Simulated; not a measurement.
An input (plane waves, PAW) for CdI2-type NiP₂ that has something wrong with it:

```yaml
crystal:
  lattice:
    - [3.166728736067, -2.886751678739e-11, 0.0]
    - [-1.583364368009, 2.742467532343, 0.0]
    - [0.0, 0.0, 4.4794301173]
  atoms:
    - { symbol: Ni, position: [0.0, 0.0, 0.0], spin: 0.8 }
    - { symbol: P, position: [0.3333333333333, 0.6666666666667, 0.3276294255] }
    - { symbol: P, position: [0.6666666666667, 0.3333333333333, 0.6723705745] }
basis:
  ecutwfc: 420
  ecutrho_ratio: 4
kpoints:
  mp_grid: { grid: [14, 14, 8] }
hamiltonian:
  xc: pbe
scf:
  occupations: { method: fixed }
  max_iter: 80
output:
  forces: true
  stress: true
magnetization:
  spin_polarized: true
```

Launched as:
```sh
dft run input.yaml --threads 2 --pin off --max-ram 2662MiB --backend cpu --events-out ev --progress --plain --runs-dir out
```

Problem. What is wrong with it?

Solution. Fixed occupations whatever the gap. Against the sound input: scf.occupations: {"method": "gaussian", "width": 0.05} → {"method": "fixed"} (the cap on iterations is only a precaution).

What the program printed:

```
Error: inconsistent input (scf.occupations.method, magnetization): a σ = 0 step fill (method: fixed, or a smearing width below the step floor) with no hard lock on the total moment puts the same N_el/2 bands in each spin channel, which gives a total moment of zero, but the starting moments sum to +0.8000 μB; make the starting moments (crystal.atoms[].spin / magnetization.per_species / magnetization.initial_magnetization) sum to zero, or set magnetization.spin_locking.lock_magnetization: hard with an even integer magnetization.initial_magnetization, or use a smearing method with a finite width, such as fermi_dirac
```

The input was refused before any iteration. Cost: 0.06 s on 2 threads of Arm Neoverse V1, on a shared host, peak memory 0.075 GiB. The run before the change (PBE, 420 eV, 14×14×8 mesh) gave:

| run | P (GPa) | gap on the mesh (eV) | cell moment (μB) | largest force component (eV/Å) |
| --- | --- | --- | --- | --- |
| sound | 0.0 | metal | 0.00 | 0.001 |

The two runs also differ in their start: the sound one had the moments 0.05, 0.00, 0.00 μB typed, and went on from the state of an earlier run.

The start was a prototype's sites filled with these elements. The Crystallography Open Database lists the compound in space group C2/c, so this is a trial structure.
